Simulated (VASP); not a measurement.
NbSiN3, 10 atoms in the cell. The structure is monoclinic, space group P2_1 (No. 4). Conventional cell: a = 5.745 Å, b = 5.158 Å, c = 5.864 Å, α = 90.00°, β = 117.80°, γ = 90.00°. Nb (site symmetry 1) has 4 N at 1.81 to 2.02 Å as nearest neighbours. Around Si (site symmetry 1) lie 4 N at 1.70 to 1.77 Å. Around N (site symmetry 1) lie 1 Si at 1.70 Å and 1 Nb at 1.81 Å. N (site symmetry 1) has 1 Si at 1.77 Å and 2 Nb at 1.98 to 2.02 Å as nearest neighbours. N (site symmetry 1) has 2 Si at 1.76 Å and 1 Nb at 2.01 Å as nearest neighbours. The cell was built by a generator and needn't be a form met in nature.

| Item | Value |
| --- | --- |
| Program | VASP 6.6.1 |
| Task | phonons |
| Functional | PBE |
| Potentials or basis | VASP PAW PBE potentials, release 64 (Nb_sv, Si, N) |
| Cutoff | 520 eV |
| k mesh | 5 × 5 × 5 |
| Occupations | gaussian, width 0.03 eV |
| Spin | no spin polarisation |
| By perturbation theory | no |
| Further INCAR settings | ALGO = Normal; EDIFF = 1e-08; IBRION = 6; POTIM = 0.015; NSW = 1 |

Potentials or basis: VASP PAW PBE potentials, release 64 (Nb_sv, Si, N).

Run with:

```console
$ cat potpaw_PBE.64/Nb_sv/POTCAR potpaw_PBE.64/Si/POTCAR potpaw_PBE.64/N/POTCAR > POTCAR
$ cp INCAR.step1 INCAR
$ mpirun -np 8 vasp_std > vasp.out
$ cp CONTCAR POSCAR
$ cp INCAR.step2 INCAR
$ mpirun -np 8 vasp_std > vasp.out
```

Hardware: 8 MPI ranks on Intel(R) Xeon(R) Platinum 8559C (Emerald Rapids), on a shared host.

Question: Estimate the wall time of this run.

Answer: Wall time 27 min on 8 MPI ranks on Intel(R) Xeon(R) Platinum 8559C (Emerald Rapids), with other jobs on the host, peak memory 0.73 GiB a rank. Counts: scf iterations 335, k points 39, ion steps 21.
